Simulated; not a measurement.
Computed with DFT PBE, scalar-relativistic, plane waves, PAW. All cells share a 420 eV cutoff and Γ-centred k meshes spaced at most about 0.3 Å⁻¹ (about 0.25 or finer for metals, 2π included). No spin polarisation.

Temperature and zero-point effects are left out.

Two forms of Ge3P5 were relaxed alike.

A. Space group I4/mmm (No. 139), tetragonal, a = 5.116 Å, c = 10.283 Å. Ge on a site of symmetry -4m2 has 6 P at 2.56–2.57 Å; Ge on a site of symmetry 4/mmm has 6 P at 2.56–2.66 Å; around P on a site of symmetry 4mm lie 1 P at 2.48 Å and 5 Ge at 2.56–2.66 Å; around P on a site of symmetry mmm lie 2 P at 2.56 Å and 4 Ge at 2.56–2.57 Å; around P on a site of symmetry 4/mmm lie 6 P at 2.48–2.56 Å.

B. Space group I4/mmm (No. 139), tetragonal, a = 5.125 Å, c = 10.254 Å. Around Ge on a site of symmetry 4mm lie 5 P at 2.51–2.56 Å and 1 Ge at 2.62 Å; Ge on a site of symmetry 4/mmm is surrounded by 4 P at 2.56 Å and 2 Ge at 2.62 Å; P on a site of symmetry -4m2 has 4 Ge at 2.56 Å and 2 P at 2.56 Å; around P on a site of symmetry 4/mmm lie 2 Ge at 2.51 Å and 4 P at 2.56 Å; P on a site of symmetry mmm has 2 Ge at 2.56 Å and 4 P at 2.56 Å.

Problem. Which placement of the atoms is lower in energy, and by how much?

Solution. A is lower, by 37 meV/atom. The two share one framework of sites and differ in which element sits where. A has space group I4/mmm (No. 139), 16.8 Å³/atom and no gap on its mesh; B has space group I4/mmm (No. 139), 16.8 Å³/atom and no gap. Counting P atoms around Ge (those within 1.25 times the shortest such distance or 1.15 times the sum of covalent radii, 1.27 where that leaves under three; a slash parts the counts of unlike sites), A has Ge 6 and B has Ge 4/5. B holds Ge–Ge units of three or more atoms (shortest 2.62 Å); in A the shortest Ge–Ge distance is 3.62 Å. Even the lower one lies +0.11 eV/atom against the reference forms of the elements (uncorrected), so neither is stable at this level. Both come from invented guesses. The lowest form computed isn't among them: it has space group R3m (No. 160), 17.8 Å³/atom and lies 65 meV/atom below the best shown.

In I4/mmm at 16.8 Å³/atom an odd number of electrons in the primitive cell allows no gap without spin; a larger cell or a magnetic state could open one.
